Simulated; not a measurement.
Level of theory: DFT PBE, scalar-relativistic, plane waves, PAW. All cells share a 420 eV cutoff and Γ-centred k meshes spaced at most about 0.3 Å⁻¹ (about 0.25 or finer for metals, 2π included). No spin polarisation.

Temperature and zero-point effects are left out.

Problem. Order these relaxed structures of ZrSi₄Pd by energy, lowest first, with the energy over the lowest of them.
A.

```
CELL_PARAMETERS angstrom
3.41801 0.00000 0.00000
0.00000 3.41801 0.00000
0.00000 0.00000 7.95915
ATOMIC_POSITIONS crystal
Zr 0.00000 0.00000 0.00000
Si 0.50000 0.50000 0.18029
Si 0.00000 0.00000 0.65756
Si 0.00000 0.00000 0.34244
Si 0.50000 0.50000 0.81971
Pd 0.50000 0.50000 0.50000
```

B.

```
CELL_PARAMETERS angstrom
0.00000 3.56508 3.56508
3.56508 0.00000 3.56508
3.56508 3.56508 0.00000
ATOMIC_POSITIONS crystal
Zr 0.75000 0.75000 0.75000
Si 0.87956 0.37348 0.37348
Si 0.37348 0.87956 0.37348
Si 0.37348 0.37348 0.87956
Si 0.37348 0.37348 0.37348
Pd 0.00000 0.00000 0.00000
```

C.

```
CELL_PARAMETERS angstrom
4.35851 0.00000 0.00000
-2.17926 3.77458 0.00000
0.00000 0.00000 5.73895
ATOMIC_POSITIONS crystal
Zr 0.00000 0.00000 0.00000
Si 0.33333 0.66667 0.71442
Si 0.33333 0.66667 0.28558
Si 0.66667 0.33333 0.28558
Si 0.66667 0.33333 0.71442
Pd 0.00000 0.00000 0.50000
```

Solution. A (0 meV/atom), B (194 meV/atom), C (214 meV/atom). Forms: A P4/mmm; B F-43m; C P6/mmm. Counting Si atoms around Pd and Zr (those within 1.25 times the shortest such distance or 1.15 times the sum of covalent radii; the shortest distance is added where it is long for a bond): A has Zr 10, Pd 10; B has Zr 12, Pd 12 from 3.0 Å; C has Zr 12, Pd 12. A holds Si–Si pairs (shortest 2.51 Å); B holds Si–Si bonds in all directions (shortest 2.49 Å); C holds Si–Si nets (shortest 2.46 Å). All come from invented guesses.

The k mesh leaves some 4 meV/atom of noise in the energy of each metallic cell. Cells relaxed within their symmetry can be saddle points. Some candidate types were left out of the draw beforehand, so a known form may be missing.
